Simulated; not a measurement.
The elements of this relaxed trial crystal are hidden behind letters.

```
lattice vectors (Å)
   3.6864    0.0000    0.0000
  -1.8432    3.1925    0.0000
   0.0000    0.0000   18.0266
fractional positions
X 0.3333 0.6667 0.8323
X 0.0000 0.0000 0.0000
X 0.6667 0.3333 0.1677
X 0.3333 0.6667 0.3354
X 0.6667 0.3333 0.6646
Z 0.0000 0.0000 0.5000
Q 0.6667 0.3333 0.9161
Q 0.3333 0.6667 0.0839
Q 0.0000 0.0000 0.2516
Q 0.6667 0.3333 0.4200
Q 0.3333 0.6667 0.5800
Q 0.0000 0.0000 0.7484
```

Theory: DFT PBE, scalar-relativistic, plane waves, PAW. The final run on the 12-atom cell used 420 eV, a Γ-centred 12×12×2 mesh, 0.02 eV smearing and no spin polarisation.

| Property | Result |
| --- | --- |
| Space group | P-3m1 (No. 164) |
| Conventional cell | a = 3.686 Å, c = 18.027 Å |
| Volume per atom | 17.68 Å³ |
| Density | 2.97 g/cm³ |
| Energy over the elements | −1.282 eV/atom |
| Gap on the 12×12×2 mesh of the 12-atom cell | 1.84 eV |

Energies are uncorrected and count from the elements' standard states at the same level.

**Question.** X is an s-block element of period 3, Z is a d-block element of period 4 and Q is a p-block element of period 3. Which elements are they?

**Answer.** X = Mg, Z = Zn, Q = S, so the formula is Mg5ZnS6. Density times volume gives a mean mass of 2.97 × 17.68/1.6605 = 31.6 u per atom, and this set has 31.6 u. Around Mg on a site of symmetry 3m lie 6 S at 2.61 Å; Zn is surrounded by 6 S at 2.57 Å; around S on its first site lie 6 Mg at 2.61 Å; 4 more sites not described. Other sets within the hints have nearly the same mass, so mass alone doesn't settle it; this one was computed.

Kohn–Sham gaps at this level usually fall short of measured ones. A later test with randomly moved atoms came back to the same energy, though modes that don't fit the test's cell weren't probed. Another cell of Mg5ZnS6 relaxed alike, in P31m, lies 49 meV/atom lower, so this cell isn't the stable form at this level.

Wall-clock times with 12 atoms in the input, where recorded: PBE single point, 12 s; PBE cell relaxation (3 runs), 63 s to 3.7 min each. They ran on one thread of Arm Neoverse N1. Launch command: `dft run input.yaml --threads 1 --pin off --max-ram 2560MiB --backend cpu --events-out ev --progress --plain --runs-dir out`. Each time covers all that its run computed. The hosts were shared, so the times are rough. The program was a development build.
